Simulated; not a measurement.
# CoP, relaxation

The command:

```bash
dft run input.yaml --threads 2 --pin off --max-ram 3584MiB --backend cpu --events-out ev --progress --plain --runs-dir out
```

Input:

```yaml
crystal:
  lattice:
    - [0.0, 2.51512587, 2.51512587]
    - [2.51512587, 0.0, 2.51512587]
    - [2.51512587, 2.51512587, 0.0]
  atoms:
    - { symbol: Co, position: [0.0, 0.0, 0.0] }
    - { symbol: P, position: [0.5, 0.5, 0.5] }
kpoints:
  mp_grid: { grid: [8, 8, 8], shift: [0, 0, 0] }
magnetization:
  noncollinear: true
  spin_orbit: true
scf:
  occupations: { method: fermi_dirac }
  lower_state_search: "off"
hamiltonian:
  pseudopotentials: { kind: paw_fr }
  xc: pbe
  hubbard:
    projectors: all-electron-ortho-atomic
    sites: [{ species: Co, l: d, u_eff: 2.76 }]
basis:
  ecutwfc: 420
  fft_grid_basis: typed
relax:
  max_steps: 40
  cell: { p_target: 0.0 }
output:
  forces: true
  stress: true
  eigenvalues: true
  bader: true
  populations: true
  elf: true
  write_potential: true
  volumetric_format: npy
  dos:
    e_range: [-12, 8]
    de: 0.05
    projected: { site_lists: { Co: [Co], P: [P] } }
    method: { smearing: { sigma: 0.1, scheme: gaussian } }
checkpoint:
  read: saved_state
```

Origin of the cell: a known structure type with other elements, at an estimated volume, so it need not be a known compound.

The smearing width isn't typed, so it takes its default of 0.1 eV.

The saved state is a converged single point of the same cell.

Steps («new basis» is an SCF on plane waves selected anew at the same cell):

```csv
step,ΔF (meV/atom),max force component (eV/Å),P (GPa),volume (Å³),SCF iterations,step was
1,0.0,0.000,-22.70,31.82,9,accepted
2,-259.8,0.000,-13.02,27.39,8,accepted
3,-297.5,0.000,10.82,23.39,8,accepted
4,-318.3,0.000,-1.82,25.05,8,accepted
5,-319.2,0.000,0.00,24.77,5,accepted
6,-317.8,0.000,-0.02,24.77,8,new basis
```

Step 1, with forces in eV/Å:

```xyz
2
Lattice="0.000 2.515 2.515 2.515 0.000 2.515 2.515 2.515 0.000" Properties=species:S:1:pos:R:3:forces:R:3 pbc="T T T" step=1
Co    0.000    0.000    0.000    0.000    0.000    0.000
P     2.515    2.515    2.515    0.000    0.000    0.000
```

Step 2, with forces in eV/Å:

```xyz
2
Lattice="0.000 2.393 2.393 2.393 0.000 2.393 2.393 2.393 0.000" Properties=species:S:1:pos:R:3:forces:R:3 pbc="T T T" step=2
Co    0.000    0.000    0.000    0.000    0.000    0.000
P     2.393    2.393    2.393    0.000    0.000    0.000
```

Step 3, with forces in eV/Å:

```xyz
2
Lattice="0.000 2.270 2.270 2.270 0.000 2.270 2.270 2.270 0.000" Properties=species:S:1:pos:R:3:forces:R:3 pbc="T T T" step=3
Co    0.000    0.000    0.000    0.000    0.000    0.000
P     2.270    2.270    2.270    0.000    0.000    0.000
```

Step 4, with forces in eV/Å:

```xyz
2
Lattice="0.000 2.322 2.322 2.322 0.000 2.322 2.322 2.322 0.000" Properties=species:S:1:pos:R:3:forces:R:3 pbc="T T T" step=4
Co    0.000    0.000    0.000    0.000    0.000    0.000
P     2.322    2.322    2.322    0.000    0.000    0.000
```

Step 6, with forces in eV/Å:

```xyz
2
Lattice="0.000 2.314 2.314 2.314 0.000 2.314 2.314 2.314 0.000" Properties=species:S:1:pos:R:3:forces:R:3 pbc="T T T" step=6
Co    0.000    0.000    0.000    0.000    0.000    0.000
P     2.314    2.314    2.314    0.000    0.000    0.000
```

* Free energy lowered by: 317.8 meV/atom
* Volume change: -22.16 %
* Final pressure: -0.02 GPa
* Relaxation steps listed: 6

Caveats: the relaxation held the start's symmetry, so the end may be a saddle point; the run holds no moments, so a magnetic state may lie lower.

It ran for 45 s on 2 threads of Arm Neoverse V1, with other jobs on the host, peak memory 0.49 GiB, from a saved density.
